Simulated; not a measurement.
**Two states of Eu₂Mn₂AsF₂**

```
Eu As Mn F
1.0
     4.00070   -0.01894    0.00602
    -0.01894    4.13441    0.00061
     0.01327    0.00134    8.95336
Eu As Mn F
2 1 2 2
Direct
  0.57252 0.01827 0.34926
  0.03343 0.48908 0.65683
  0.52336 0.99590 0.83537
  0.99481 0.03105 0.99827
  0.46328 0.52739 0.99791
  0.51306 0.51008 0.51117
  0.97868 0.00370 0.51748
```

The numbers come from plane-wave PAW DFT: PBE, with U_eff = 5.18 eV on Eu f, U_eff = 3.72 eV on Mn d (all-electron-ortho-atomic projectors), 420 eV, 5×4×2 (shifted by 0, 0.5, 0 steps) k points, fermi-dirac occupations (width 0.1261 eV). Nothing was relaxed.

State A: Eu1 up, Eu2 up, Mn4 up, Mn5 down (collinear spin). State B: Eu1 up, Eu2 down, Mn4 down, Mn5 up (collinear spin).

**Question.** Compare the two self-consistent states.

**Answer.** State A is lower by 2.1 meV an atom at zero smearing. So small a gap isn't resolved on this mesh where a state is a metal.

| state | free energy (meV/atom) | largest moment in a small sphere (μB) | net moment (μB/cell) | gap on mesh (eV) | pressure (GPa) | largest force (eV/Å) |
| --- | --- | --- | --- | --- | --- | --- |
| A | 0.0 | 6.64 | 14.13 | metal | 6.1 | 2.04 |
| B | 1.9 | 6.64 | 0.06 | metal | 6.1 | 2.05 |

Origin: a cell with a point defect, so it need not be a known compound. Caveats: another magnetic order, which this cell may not hold, can open a gap; the k mesh is coarse if the cell is a metal; atoms or cell far from equilibrium.

Cost: of two timed runs behind this (inputs of 7 atoms), the shorter took 3.9 min of wall time and the longer 4.1 min, on one thread (processor not recorded). The program was a development build.
